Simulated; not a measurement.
Method: PBE, scalar-relativistic; no spin polarisation; PAW, 420 eV, 12×12×12 k-mesh, Gaussian smearing of 0.05 eV; PAW files: the program's generated set soft_2.

The calculation on XH2, where X is one element, gave:

```yaml
Space_group: Fm-3m (No. 225)
Conventional_cell: a = 5.019 Å, b = 5.019 Å, c = 5.019 Å, α = 90.00°, β = 90.00°, γ = 90.00°
Volume: 10.54 Å³/atom
Band_gap: zero (metallic)
Density_of_states_at_the_Fermi_level: 0.20 states/(eV·atom)
Bader_charges: X 1.59; H -0.80 e
f_electrons_orthogonalised_atomic_orbitals: X 13.99
Formation_energy_from_the_elements_0_K_uncorrected: -0.66 eV/atom
Bulk_modulus_Birch–Murnaghan: 91 GPa
Pressure_derivative_B0′: 3.8
```

Sites: X on 4a, H on 8c.

Which element is X?
A. Lu
B. Yb
C. Tm
D. Hf

A. X is Lu, so the compound is LuH2.

The start was a prototype's sites filled with these elements; the Crystallography Open Database holds the compound in this structure.

These numbers lack spin–orbit coupling. The cell is a metal with an odd number of electrons, and spin polarisation wasn't tried.

Time and hardware: 8 of the runs behind this (PBE single point; inputs of 3 atoms) took 1.2 to 11 s of wall time each (median 1.4 s), on 2 threads of Arm Neoverse V2. The hosts were shared, and the program was a development build.
